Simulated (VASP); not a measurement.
Runs of VASP 6.6.1 on Ir. Symmetry: Pm-3m, No. 221, cubic system. The conventional cell has a = 2.570 Å, b = 2.570 Å, c = 2.570 Å, α = 90.00°, β = 90.00°, γ = 90.00°. Around Ir (site symmetry m-3m) lie 6 Ir at 2.57 Å. This isn't the form of Ir at room conditions, which is fcc.

```csv
task,cell,smearing,gap on the mesh (eV),pressure (GPa)
single point,as given,fermi-dirac 0.28 eV,none,2.7
single point,as given,gaussian 0.05 eV,none,0.1
single point,as given,fermi-dirac 0.15 eV,none,(a)
electric field gradients,"z stretched by +4 % at fixed volume, PAW files",fermi-dirac 0.05 eV,none,1.8
```

Alike in all rows: level PBE; potentials or basis VASP PAW PBE potentials, release 64 (Ir); no spin polarisation; k mesh 14 × 14 × 14; cutoff (eV) 520.

Problem. Fill in the values left out.

Solution. (a) 0.7.

A k mesh can miss the band edges, and the runs leave out spin-orbit coupling on Ir.

A gap of «none» marks a metal or a gap under the smearing width.

Not every run made on this cell is shown here.

Run times: 4 timed runs behind this needed 8.5 to 21 s of wall time each, on one MPI rank of AMD EPYC 9R45 (Zen 5). Launch command: `mpirun -np 1 vasp_std > vasp.out`. The hosts were shared with other jobs.
